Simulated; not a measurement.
Phonon dispersion of CoTe$_{2}$

Method: DFT PBE, scalar-relativistic, plane waves, PAW. Plane waves to 420 eV; Γ-centred k mesh 12×12×6; Gaussian smearing of 0.10 eV. No spin polarisation. Phonons by linear response, acoustic sum rule imposed.

The cell, relaxed at this level:
```yaml
crystal:
  lattice:
    - [3.78028, 0.00000, 0.00000]
    - [-1.89014, 3.27381, 0.00000]
    - [0.00000, 0.00000, 5.63624]
  atoms:
    - { symbol: Co, position: [0.00000, 0.00000, 0.00000] }
    - { symbol: Te, position: [0.33333, 0.66667, 0.23514] }
    - { symbol: Te, position: [0.66667, 0.33333, 0.76486] }
```

The cell was found from a structure generator's guess, not taken from experiment. In a metal, frequencies and elastic constants depend on the k mesh and the smearing, soft modes and shear constants most. Some empty bands missed the eigensolver's threshold. Spin–orbit coupling is left out, which matters for heavy elements. The q mesh is coarse, so values between its points are rough. No dispersion correction is applied, so modes and constants that involve weak contacts between layers, chains or molecules come out too soft.

Force constants from linear response on a 2×2×1 q mesh.

**Question.** Is the structure dynamically stable on this mesh?

**Answer.** Yes, on this mesh: no mode is imaginary.

**Question.** Give the frequencies (cm⁻¹; i marks imaginary ones) at the irreducible q points, in fractions of the reciprocal vectors.

**Answer.**
| q | star | frequencies |
| --- | --- | --- |
| 0.000 0.000 0.000 | 1 | 0 0 0 108 108 142 205 211 211 |
| 0.000 -0.500 0.000 | 3 | 76 77 109 109 111 140 198 208 232 |

Time and hardware: the PBE phonon run behind this took 5.4 min (wall time) on 3 threads of Arm Neoverse N1, with a peak memory of 1.6 GiB. Command: `dft run input.yaml --threads 3 --pin off --max-ram 7680MiB --backend cpu --events-out ev --progress --plain --runs-dir out`. The host was shared, so the time is rough. The program was a development build.
